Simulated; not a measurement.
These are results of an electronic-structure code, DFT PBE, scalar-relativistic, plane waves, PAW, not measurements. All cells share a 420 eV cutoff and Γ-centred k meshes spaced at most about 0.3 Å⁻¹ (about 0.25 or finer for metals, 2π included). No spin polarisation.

Each guess is relaxed in cell and atoms at zero pressure, on a coarse mesh first where it starts far from rest and then on a converged one. The steps can't lower the symmetry of the start, but it can rise. Energies are static (0 K, no zero-point motion).

Two unrelaxed guesses for GaSbTeSe2:

A.

Space group P4/mmm (No. 123). a = 5.026 Å, b = 5.026 Å, c = 5.056 Å, α = 90.00°, β = 90.00°, γ = 90.00°
| atom | site | symmetry | x | y | z |
| --- | --- | --- | --- | --- | --- |
| Ga | 1a | 4/mmm | 0.0000 | 0.0000 | 0.0000 |
| Sb | 1d | 4/mmm | 0.5000 | 0.5000 | 0.5000 |
| Te | 1c | 4/mmm | 0.5000 | 0.5000 | 0.0000 |
| Se | 2e | mmm. | 0.5000 | 0.0000 | 0.5000 |

B.

Space group P3m1 (No. 156). a = 4.593 Å, b = 4.593 Å, c = 7.485 Å, α = 90.00°, β = 90.00°, γ = 120.00°
```tsv
atom	site	symmetry	x	y	z
Ga	1a	3m.	0.0000	0.0000	0.3760
Sb	1c	3m.	0.6667	0.3333	0.6397
Te	1b	3m.	0.3333	0.6667	0.9838
Se	1c	3m.	0.6667	0.3333	0.2524
Se	1a	3m.	0.0000	0.0000	0.7482
```

**Question.** Where do they end, and which end is lower?

**Answer.** B ends lower, by 0.63 eV/atom. A: P4/mmm at 25.5 Å³/atom → P4/mmm at 33.4 Å³/atom; B: P3m1 at 27.3 Å³/atom → P3m1 at 31.2 Å³/atom. Counting Se or Te atoms around Ga and Sb (for each partner element, those within 1.25 times its shortest distance or 1.15 times the sum of covalent radii, where it is the nearest in units of that sum or under 1.3; the shortest distance is added where it is long for a bond), the end of A has Ga 4 from 3.8 Å, Sb 6 and the end of B has Ga 4, Sb 6. End of A. Conventional cell: a = 5.362 Å, c = 5.814 Å. Ga is surrounded by 4 Te at 3.79 Å and 8 Se at 3.95 Å (long contacts); Sb has 4 Se at 2.68 Å and 2 Te at 2.91 Å; Te is surrounded by 2 Sb at 2.91 Å and 4 Ga at 3.79 Å; Se is surrounded by 2 Sb at 2.68 Å, 4 Se at 3.79 Å, 4 Ga at 3.95 Å and 4 Te at 3.95 Å. End of B. Conventional cell: a = 4.074 Å, c = 10.856 Å. Ga is surrounded by 1 Se at 2.38 Å and 3 Se at 2.57 Å; Sb has 3 Se at 2.96 Å and 3 Te at 2.98 Å; around Te lie 3 Sb at 2.98 Å; Se on its first site is surrounded by 3 Ga at 2.57 Å; 1 more site not described.

Cells without such a test can be saddle points. Shaken at random and relaxed again, the end of B came back. Weakly bound directions are ill-defined at this level, which has no dispersion term (P3m1), and this can change margins and order among such cells. Spin–orbit coupling, which can matter for Sb and Te, is left out.
